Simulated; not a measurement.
input.yaml

```yaml
crystal:
  lattice:
    - [0.0, 2.4351718892, 2.4351718892]
    - [2.4351718892, 0.0, 2.4351718892]
    - [2.4351718892, 2.4351718892, 0.0]
  atoms:
    - { symbol: Pb, position: [0.0, 0.0, 0.0] }
hamiltonian:
  xc: revpbe
  pseudopotentials:
    kind: paw
    paw:
      Pb: "pseudopotentials/Pb.paw"
basis:
  ecutwfc: 420
  fft_grid_basis: typed
kpoints:
  mp_grid: { grid: [18, 18, 18], shift: [0, 0, 0] }
magnetization:
  spin_polarized: false
scf:
  occupations: { method: fermi_dirac, width: 0.1 }
output:
  stress: true
```

Terminal output

```
Engine: dft, x86_64-unknown-linux-gnu
Pseudopotentials: kind: paw
Pseudopotential: Pb, paw, valence charge 14, recommended cutoff 420 eV (normal) 
Functional definition: revPBE
  parameter kappa = 1.245
  parameter beta = 0.06672455060314922
  exchange = pbe_x(kappa = kappa, mu = beta*pi^2/3)
  correlation = pbe_c(beta = beta)
Crystal: 1 atoms, lattice volume = 28.881 Å³
Basis set: ecut = 420 eV, 537 PW (Γ)
Bands: 11, of which v1, the nominal top of the filled ones, is band 7 counted from 1 (6 counted from 0)
Symmetry: 48 space group operations
Space group: Fm-3m (ITA 225), of the structure as read, at distance tolerance 3.1e-5 Å
k-points: 195 of 5832
Non-local potential: Pb, projectors of the file, l = 0: 2, l = 1: 2, l = 2: 2, l = 3: 2
PAW form: soft (Blöchl's): semilocal exchange-correlation on the pseudo side does not see the compensation charge
PAW frozen core: Pb, regenerated for the run's functional, and the local potential with it (the file was generated under x = pbe(κ = 0.804, μ = 0.2195149727645171), c = pbe(β = 0.06672455060314922))
PAW one-centre angular grid: Pb, 590 points (default); XC on 64 Gauss nodes
Initial density: superposition of atomic densities (neutral atoms: chi_scale 0, normalization atom), corrected by the library's trained network
Initial wavefunctions: pseudopotential atomic-orbital guess
Functional: x = revpbe(κ = 1.245, μ = 0.2195149727645171), c = pbe(β = 0.06672455060314922)
SCF iter   1: F=—  HF=-11917.215369 eV  |F-HF|=—  |Δ(HF+E_count)|=         —  Δρ=1.52e-3  dr2=6.19e-4  ethr=1.77e-3  ⟨swp⟩=5.7  Hψ=14283  notcnv=0
SCF iter   2: F=—  HF=-11917.214778 eV  |F-HF|=—  |Δ(HF+E_count)|=   5.91e-4  Δρ=4.81e-4  dr2=6.87e-5  ethr=4.42e-6  ⟨swp⟩=2.0  Hψ=4847  notcnv=0
SCF iter   3: F=—  HF=-11917.214775 eV  |F-HF|=—  |Δ(HF+E_count)|=   2.84e-6  Δρ=1.40e-4  dr2=4.92e-6  ethr=4.90e-7  ⟨swp⟩=2.4  Hψ=3456  notcnv=0
SCF iter   4: F=—  HF=-11917.214779 eV  |F-HF|=—  |Δ(HF+E_count)|=   4.29e-6  Δρ=5.49e-5  dr2=6.68e-7  ethr=3.51e-8  ⟨swp⟩=2.0  Hψ=3428  notcnv=0
iter 5 did not close the SCF: its close was put off for the readings that it lacked (scf_convergence_deferred on its scf_iter line)
SCF iter   5: F=-11917.214779 eV  HF=-11917.214779 eV  |F-HF|=1.38e-9  |Δ(HF+E_count)|=   3.08e-7  Δρ=3.26e-6  dr2=2.06e-9  ethr=4.77e-9  ⟨swp⟩=2.0  Hψ=3301  notcnv=0
SCF iter   6: F=-11917.214779 eV  HF=-11917.214779 eV  |F-HF|=5.04e-10  |Δ(HF+E_count)|=   3.01e-9  Δρ=1.64e-6  dr2=4.61e-10  ethr=1.47e-11  ⟨swp⟩=1.1  Hψ=6793  notcnv=0
SCF 1 converged in 6 iterations: F = -11917.214779 eV  dr2 = 4.61e-10
SCF converged after 6 iterations
Free energy (F): -11917.214779 eV
Harris-Foulkes:  -11917.214779 eV  (|F-HF|=5.04e-10)
Internal energy: -11917.196514 eV  (E = F + TS)
E sigma→0 (E₀):  -11917.205646 eV
Entropy (-TS):   -0.018265 eV (-18.265 meV/atom)
Fermi energy:    11.851342 eV
--- Per-component energies (eV) ---
  E_band       = -26.142292
  E_kinetic    = 289.818046
  E_local      = -982.603748  (includes V_loc(G=0)·N_el)
  E_nonlocal   = 349.476295
  E_hartree    = 392.453314
  E_xc         = -221.436116
  E_vxc        = -132.872243  (∫ρ·V_xc dr)
  E_paw        = -10416.511765  (= ΣΔE_a)
  E_vpaw       = -334.868086  (= ΣTr[D̂ρ^β])
  E_aug_tail   = 0.000044  (compensation charges beyond the density's cutoff)
  E_ewald      = -1328.447921
  E_core_change = 0.055338  (= ΣΔE_core)
  E_smearing   = -0.018265  (= −TS)
  E_closure    = 0.000000  (closes the sum)
  Σ components = -11917.214779   (vs F -11917.214779, Δ=0.00e0)
--- Stress (GPa, compression-positive) ---
        6.439470      -0.000000       0.000000
       -0.000000       6.439470       0.000000
       -0.000000      -0.000000       6.439470
  P = ⅓ Tr σ = 6.4395 GPa (64.395 kbar)
```

Timing: the revPBE equation of state behind this took 6.1 s (wall time) on one thread (processor not recorded). The program was a development build.
